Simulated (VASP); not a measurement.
# HfSiO4 (I4_1/amd) in VASP: a series of runs

The runs below take HfSiO4 through band structure, Born charges and dielectric tensor, with PBE.

Everything below comes from runs of VASP 6.6.1. Logs are shortened: lines on timing, memory, paths and dates and some standing lists are left out, and cuts for length are marked.

## 1. Starting point

It takes space group I4_1/amd (No. 141, tetragonal). The conventional cell has a = 6.621 Å, b = 6.621 Å, c = 6.006 Å, α = 90.00°, β = 90.00°, γ = 90.00°. Hf (site symmetry -4m2) has 8 O at 2.13 to 2.27 Å as nearest neighbours. Around Si (site symmetry -4m2) lie 4 O at 1.64 Å. O (site symmetry m) has 1 Si at 1.64 Å as nearest neighbours.

The cell was built by a generator and needn't be a form met in nature.

## 2. Band structure, PBE

INCAR reads:

```
SYSTEM = HfSiO4
ALGO = Normal ; EDIFF = 1E-7
ENCUT = 520 ; GGA = PE
ISIF = 2 ; ISMEAR = 0
KPAR = 4 ; LASPH = .TRUE.
LCHARG = .FALSE. ; LMAXMIX = 4
LREAL = .FALSE. ; LWAVE = .FALSE.
NBANDS = 50 ; NELM = 80
PREC = Accurate ; SIGMA = 0.03
```

KPOINTS reads:

```
k-points
0
G
  6 6 6
  0 0 0
```

POSCAR reads:

```
HfSiO4
1.0
   -3.3104500000      3.3104500000      3.0029000000
    3.3104500000     -3.3104500000      3.0029000000
    3.3104500000      3.3104500000     -3.0029000000
Hf Si O
2 2 8
Direct
    0.0000000000      0.0000000000      0.0000000000
    0.7500000000      0.2500000000      0.5000000000
    0.5000000000      0.5000000000      0.0000000000
    0.2500000000      0.7500000000      0.5000000000
    0.1336540000      0.3184000000      0.8152540000
    0.5031460000      0.3184000000      0.1847460000
    0.2468540000      0.9316000000      0.3152540000
    0.6163460000      0.9316000000      0.6847460000
    0.6816000000      0.8663460000      0.1847460000
    0.6816000000      0.4968540000      0.8152540000
    0.0684000000      0.3836540000      0.3152540000
    0.0684000000      0.7531460000      0.6847460000
```

KPOINTS_OPT reads:

```
path GXMGZPNZ1M,XP
20
line-mode
reciprocal
 0.0000000000  0.0000000000  0.0000000000  G
 0.0000000000  0.0000000000  0.5000000000  X

 0.0000000000  0.0000000000  0.5000000000  X
-0.5000000000  0.5000000000  0.5000000000  M

-0.5000000000  0.5000000000  0.5000000000  M
 0.0000000000  0.0000000000  0.0000000000  G

 0.0000000000  0.0000000000  0.0000000000  G
 0.4557063427  0.4557063427 -0.4557063427  Z

 0.4557063427  0.4557063427 -0.4557063427  Z
 0.2500000000  0.2500000000  0.2500000000  P

 0.2500000000  0.2500000000  0.2500000000  P
 0.0000000000  0.5000000000  0.0000000000  N

 0.0000000000  0.5000000000  0.0000000000  N
-0.4557063427  0.5442936573  0.4557063427  Z1

-0.4557063427  0.5442936573  0.4557063427  Z1
-0.5000000000  0.5000000000  0.5000000000  M

 0.0000000000  0.0000000000  0.5000000000  X
 0.2500000000  0.2500000000  0.2500000000  P
```

Potentials or basis: VASP PAW PBE potentials, release 64 (Hf_pv, Si, O).

Launch:

```sh
cat potpaw_PBE.64/Hf_pv/POTCAR potpaw_PBE.64/Si/POTCAR potpaw_PBE.64/O/POTCAR > POTCAR
mpirun -np 4 vasp_std > vasp.out
```

OUTCAR:

```text
SYSTEM = HfSiO4
   EDIFF = 1E-7
   ENCUT = 520
   GGA = PE
   ISIF = 2
   ISMEAR = 0
   LASPH = .TRUE.
   LREAL = .FALSE.
   NELM = 80
   PREC = Accurate

 ion  position               nearest neighbor table
   1  0.000  0.000  0.000-   7 2.13  12 2.13  11 2.13   8 2.13   5 2.27   9 2.27   6 2.27  10 2.27
                             3 3.00   3 3.00   2 3.64   2 3.64   2 3.64   2 3.64
   2  0.750  0.250  0.500-   6 2.13  10 2.13   9 2.13   5 2.13   8 2.27  11 2.27  12 2.27   7 2.27
                             4 3.00   4 3.00   1 3.64   1 3.64   1 3.64   1 3.64
   3  0.500  0.500  0.000-   5 1.64   9 1.64   6 1.64  10 1.64   1 3.00   1 3.00
   4  0.250  0.750  0.500-   8 1.64  11 1.64   7 1.64  12 1.64   2 3.00   2 3.00
   5  0.134  0.318  0.815-   3 1.64   2 2.13   1 2.27
   6  0.503  0.318  0.185-   3 1.64   2 2.13   1 2.27
   7  0.247  0.932  0.315-   4 1.64   1 2.13   2 2.27
   8  0.616  0.932  0.685-   4 1.64   1 2.13   2 2.27
   9  0.682  0.866  0.185-   3 1.64   2 2.13   1 2.27
  10  0.682  0.497  0.815-   3 1.64   2 2.13   1 2.27
  11  0.068  0.384  0.315-   4 1.64   1 2.13   2 2.27
  12  0.068  0.753  0.685-   4 1.64   1 2.13   2 2.27

  LATTYP: Found a body centered tetragonal cell.
 ALAT       =     6.6209000000
 C/A-ratio  =     0.9070972224

  Lattice vectors:

 A1 = (  -3.3104500000,   3.3104500000,   3.0029000000)
 A2 = (   3.3104500000,  -3.3104500000,   3.0029000000)
 A3 = (   3.3104500000,   3.3104500000,  -3.0029000000)

Analysis of symmetry for initial positions (statically):
=====================================================================
 Subroutine PRICEL returns:
 Original cell was already a primitive cell.

 Routine SETGRP: Setting up the symmetry group for a
 body centered tetragonal supercell.

 Subroutine GETGRP returns: Found 16 space group operations
 (whereof  8 operations were pure point group operations)
 out of a pool of 16 trial point group operations.

The static configuration has the point symmetry D_2d.
 The point group associated with its full space group is D_4h.

Analysis of symmetry for dynamics (positions and initial velocities):
=====================================================================
 Subroutine PRICEL returns:
 Original cell was already a primitive cell.

 Routine SETGRP: Setting up the symmetry group for a
 body centered tetragonal supercell.

 Subroutine GETGRP returns: Found 16 space group operations
 (whereof  8 operations were pure point group operations)
 out of a pool of 16 trial point group operations.

The dynamic configuration has the point symmetry D_2d.
 The point group associated with its full space group is D_4h.

 Subroutine INISYM returns: Found 16 space group operations
 (whereof  8 operations are pure point group operations),
 and found     1 'primitive' translations

----------------------------------------------------------------------------------------

                                     Primitive cell

  volume of cell :     131.6361

  direct lattice vectors                    reciprocal lattice vectors
    -3.310450000  3.310450000  3.002900000     0.000000000  0.151036868  0.166505711
     3.310450000 -3.310450000  3.002900000     0.151036868  0.000000000  0.166505711
     3.310450000  3.310450000 -3.002900000     0.151036868  0.151036868  0.000000000

  length of vectors
     5.561975082  5.561975082  5.561975082     0.224802774  0.224802774  0.213598387

  position of ions in fractional coordinates (direct lattice)
     0.000000000  0.000000000  0.000000000
     0.750000000  0.250000000  0.500000000
     0.500000000  0.500000000  0.000000000
     0.250000000  0.750000000  0.500000000
     0.133654000  0.318400000  0.815254000
     0.503146000  0.318400000  0.184746000
     0.246854000  0.931600000  0.315254000
     0.616346000  0.931600000  0.684746000
     0.681600000  0.866346000  0.184746000
     0.681600000  0.496854000  0.815254000
     0.068400000  0.383654000  0.315254000
     0.068400000  0.753146000  0.684746000

  ion indices of the primitive-cell ions
   primitive index   ion index
                 1           1
                 2           2
                 3           3
                 4           4
                 5           5
                 6           6
                 7           7
                 8           8
                 9           9
                10          10
                11          11
                12          12

----------------------------------------------------------------------------------------

 KPOINTS: k-points

Automatic generation of k-mesh.
 Grid dimensions read from file:
 generate k-points for:    6    6    6

 Generating k-lattice:

  Cartesian coordinates                     Fractional coordinates (reciprocal lattice)
     0.000000000  0.025172811  0.027750952     0.166666667  0.000000000  0.000000000
     0.025172811  0.000000000  0.027750952     0.000000000  0.166666667  0.000000000
     0.025172811  0.025172811  0.000000000     0.000000000  0.000000000  0.166666667

  Length of vectors
     0.037467129  0.037467129  0.035599731

  Shift w.r.t. Gamma in fractional coordinates (k-lattice)
     0.000000000  0.000000000  0.000000000

 Subroutine IBZKPT returns following result:
 ===========================================

 Found     30 irreducible k-points:

 Following reciprocal coordinates:
            Coordinates               Weight
  0.000000  0.000000  0.000000      1.000000
  0.166667 -0.000000  0.000000      8.000000
  0.333333 -0.000000  0.000000      8.000000
  0.500000  0.000000  0.000000      4.000000
  0.166667  0.166667  0.000000      8.000000
  0.333333  0.166667  0.000000     16.000000
[... 16 lines left out ...]
 -0.333333 -0.333333  0.166667      8.000000
 -0.166667 -0.333333  0.166667      8.000000
 [... further k-points ...]
   k-points           NKPTS =     30   k-points in BZ     NKDIM =     30   number of bands    NBANDS=     50
   number of dos      NEDOS =    301   number of ions     NIONS =     12
   total plane-waves  NPLWV =  74088
   dimension x,y,z NGX =    42 NGY =   42 NGZ =   42
   dimension x,y,z NGXF=    84 NGYF=   84 NGZF=   84
   ions per type =               2   2   8
   NGX,Y,Z   is equivalent  to a cutoff of  12.55, 12.55, 12.55 a.u.
   NGXF,Y,Z  is equivalent  to a cutoff of  25.11, 25.11, 25.11 a.u.
 SYSTEM =  HfSiO4
   PREC   = accura    normal or accurate (medium, high low for compatibility)
   ISTART =      0    job   : 0-new  1-cont  2-samecut
   ICHARG =      2    charge: 1-file 2-atom 10-const
   ISPIN  =      1    spin polarized calculation?
   LNONCOLLINEAR =      F non collinear calculations
   LSORBIT =      F    spin-orbit coupling
   LASPH  =      T    aspherical Exc in radial PAW
   ENCUT  =  520.0 eV  38.22 Ry    6.18 a.u.  10.34 10.34 10.34*2*pi/ulx,y,z
   NELM   =     80;   NELMIN=  2; NELMDL= -5     # of ELM steps
   EDIFF  = 0.1E-06   stopping-criterion for ELM
   LREAL  =      F    real-space projection
   EDIFFG = 0.1E-05   stopping-criterion for IOM
   NSW    =      0    number of steps for IOM
   IBRION =     -1    ionic relax: 0-MD 1-quasi-New 2-CG
   NFREE  =      0    steps in history (QN), initial steepest desc. (CG)
   ISIF   =      2    stress and relaxation
   ISYM   =      2    0-nonsym 1-usesym 2-fastsym
   POTIM  = 0.5000    time-step for ionic-motion
   TEBEG  =    0.0;   TEEND  =   0.0 temperature during run
   PSTRESS=    0.0 pullay stress
   NELECT =      76.0000    total number of electrons
   NUPDOWN=      -1.0000    fix difference up-down
   EMIN   =  10.00;   EMAX   =-10.00  energy-range for DOS
   EFERMI =   0.00;   METHOD = LEGACY
   ISMEAR =     0;   SIGMA  =   0.03  broadening in eV -4-tet -1-fermi 0-gaus
   EFERMI_NEDOS =   21; number of points for ismear=-14 and -15
   IALGO  =     38    algorithm
   IMIX   =      4    mixing-type and parameters
     AMIX     =   0.40;   BMIX     =  1.00
     AMIX_MAG =   1.60;   BMIX_MAG =  1.00
  volume/ion in A,a.u.               =      10.97        74.03
  Fermi-wavevector in a.u.,A,eV,Ry     =   1.363184  2.576044 25.283296  1.858270
  Thomas-Fermi vector in A             =   2.489609
   LORBIT       =      0    0 simple, 1 ext, 2 COOP (PROOUT), +10 PAW based schemes
   GGA     = PE    functional components
   LHFCALC =     F    Hartree Fock is set to
   AEXX    =    0.0000 exact exchange contribution
   IVDW    =     0    specifies the selected vdW correction
   LEPSILON=     F    determine dielectric tensor
   LRPA    =     F    only Hartree local field effects (RPA)
 non-spin polarized calculation
 Gauss-broadening in eV      SIGMA  =   0.03
  energy-cutoff  :      520.00
  volume of cell :      131.64
 maximum number of plane-waves:      3579
 NGX is ok and might be reduce to    42
   NGX = 21   NGY = 21   NGZ = 21

 number of electron      76.0000013 magnetization

 Free energy of the ion-electron system (eV)
  ---------------------------------------------------
  ext. energy  EPLUGINS =         0.00000000
  ---------------------------------------------------
  free energy    TOTEN  =      -108.66602085 eV

  energy without entropy =     -108.66602085  energy(sigma->0) =     -108.66602085

 E-fermi :   3.2728     XC(G=0): -10.9862

 val. band max:        3.1288214976   @ k =   0.0000   0.0000   0.0000
 cond. band min:       8.4652428700   @ k =   0.3333   0.3333   0.1667
 fundamental gap:      5.3364213724
 Fermi energy:         3.2728116150

 k-point     1 :       0.0000    0.0000    0.0000
  band No.  band energies     occupation
      1     -26.2682      2.00000
      2     -26.2682      2.00000
      3     -26.2027      2.00000
      4     -26.1929      2.00000
      5     -26.1045      2.00000
      6     -26.1045      2.00000
[... 42 lines left out ...]
     49      12.2137      0.00000
     50      12.7575      0.00000

 k-point     2 :       0.1667   -0.0000    0.0000
  band No.  band energies     occupation
      1     -26.2696      2.00000
      2     -26.2672      2.00000
      3     -26.2017      2.00000
      4     -26.1932      2.00000
      5     -26.1084      2.00000
      6     -26.1032      2.00000
[... 42 lines left out ...]
     49      12.1052      0.00000
     50      12.6985      0.00000

 k-point     3 :       0.3333   -0.0000    0.0000
  band No.  band energies     occupation
      1     -26.2725      2.00000
      2     -26.2617      2.00000
      3     -26.2226      2.00000
      4     -26.1699      2.00000
      5     -26.1206      2.00000
      6     -26.1007      2.00000
[... 1102 lines left out ...]
     49      12.2995      0.00000
     50      12.6115      0.00000

 k-point    24 :      -0.1667   -0.3333    0.1667
  band No.  band energies     occupation
      1     -26.2740      2.00000
      2     -26.2723      2.00000
      3     -26.2054      2.00000
      4     -26.1938      2.00000
      5     -26.1041      2.00000
      6     -26.0994      2.00000
[... 42 lines left out ...]
     49      11.8005      0.00000
     50      12.6071      0.00000

 [... further k-points ...]

------------------------ aborting loop because EDIFF is reached ----------------------------------------

  FORCE on cell =-STRESS in cart. coord.  units (eV):
  Direction    XX          YY          ZZ          XY          YZ          ZX
  --------------------------------------------------------------------------------------
  -------------------------------------------------------------------------------------
  Total        0.0043386      0.0043386      0.0114133      0.0000000      0.0000000      0.0000000
  in kB        0.0528058      0.0528058      0.1389146      0.0000000      0.0000000      0.0000000
  external PRESSURE =       0.0815087 kB  Pullay stress =       0.0000000 kB

 VOLUME and BASIS-vectors are now :
 -----------------------------------------------------------------------------
  energy-cutoff  :      520.00
  volume of cell :      131.64
      direct lattice vectors                 reciprocal lattice vectors
    -3.310450000  3.310450000  3.002900000     0.000000000  0.151036868  0.166505711
     3.310450000 -3.310450000  3.002900000     0.151036868  0.000000000  0.166505711
     3.310450000  3.310450000 -3.002900000     0.151036868  0.151036868  0.000000000

 POSITION                                       TOTAL-FORCE (eV/Angst)
 -----------------------------------------------------------------------------------
      0.00000      0.00000      0.00000        -0.000000     -0.000000      0.000000
     -0.00000      3.31045      1.50145         0.000000     -0.000000      0.000000
      0.00000      0.00000      3.00290        -0.000000     -0.000000      0.000000
      3.31045     -0.00000      1.50145         0.000000     -0.000000      0.000000
      3.31045      2.08727     -1.09065         0.000000      0.001669     -0.002976
     -0.00000      1.22318      1.91225         0.000000     -0.001669     -0.002976
      3.31045     -1.22318      2.59210        -0.000000      0.001669      0.002976
      3.31045      1.22318      2.59210        -0.000000     -0.001669      0.002976
      1.22318     -0.00000      4.09355        -0.001669     -0.000000      0.002976
      2.08727      3.31045      1.09065         0.001669     -0.000000      0.002976
      2.08727      0.00000      0.41080         0.001669     -0.000000     -0.002976
      4.53363     -0.00000      0.41080        -0.001669     -0.000000     -0.002976
 -----------------------------------------------------------------------------------
    total drift:                               -0.000000     -0.000000      0.000000

  FREE ENERGIE OF THE ION-ELECTRON SYSTEM (eV)
  ---------------------------------------------------
  free  energy   TOTEN  =      -108.6660208510 eV

  energy  without entropy=     -108.6660208510  energy(sigma->0) =     -108.66602085
```

It took 4.2 min on 4 MPI ranks of Intel Xeon 6975P-C (Granite Rapids), shared host; peak memory 0.44 GiB.

Results:

| Item | Value |
| --- | --- |
| Free energy | -108.6660 eV |
| Pressure | 0.0 GPa |
| Largest force | 0.003 eV/Å |
| Band gap on the k mesh | 5.34 eV, indirect (least direct gap 5.67 eV) |
| Band gap along the path | 5.32 eV, indirect (least direct gap 5.69 eV) |

Forces on the atoms (eV/Å):
```
Hf   0.000  0.000  0.000
Hf   0.000  0.000  0.000
Si   0.000  0.000  0.000
Si   0.000  0.000  0.000
O    0.000  0.002 -0.003
O    0.000 -0.002 -0.003
O    0.000  0.002  0.003
O    0.000 -0.002  0.003
O   -0.002  0.000  0.003
O    0.002  0.000  0.003
O    0.002  0.000 -0.003
O   -0.002  0.000 -0.003
```

Levels at the corners of the path, in eV from the valence-band top:
```csv
point,band 36,band 37,band 38,band 39,band 40,band 41
Γ,-0.58,-0.53,0.00,5.69,6.00,6.01
X,-0.90,-0.59,-0.59,5.34,5.34,6.42
X,-0.90,-0.59,-0.59,5.34,5.34,6.42
M,-1.08,-0.88,-0.88,6.16,6.16,6.45
M,-1.08,-0.88,-0.88,6.16,6.16,6.45
Γ,-0.58,-0.53,0.00,5.69,6.00,6.01
Γ,-0.58,-0.53,0.00,5.69,6.00,6.01
Z,-1.02,-0.83,-0.83,6.07,6.24,6.35
Z,-1.02,-0.83,-0.83,6.07,6.24,6.35
P,-1.09,-0.49,-0.49,5.34,5.34,6.63
P,-1.09,-0.49,-0.49,5.34,5.34,6.63
N,-0.80,-0.25,-0.21,5.59,5.74,6.46
N,-0.80,-0.25,-0.21,5.59,5.74,6.46
Z1,-1.02,-0.83,-0.83,6.07,6.24,6.35
Z1,-1.02,-0.83,-0.83,6.07,6.24,6.35
M,-1.08,-0.88,-0.88,6.16,6.16,6.45
X,-0.90,-0.59,-0.59,5.34,5.34,6.42
P,-1.09,-0.49,-0.49,5.34,5.34,6.63
```

Caveat: spin-orbit coupling is left out, which moves the levels of the heavy elements. As with any semilocal functional, this PBE gap is likely too small.

(Part 1 of 2 ends here.)
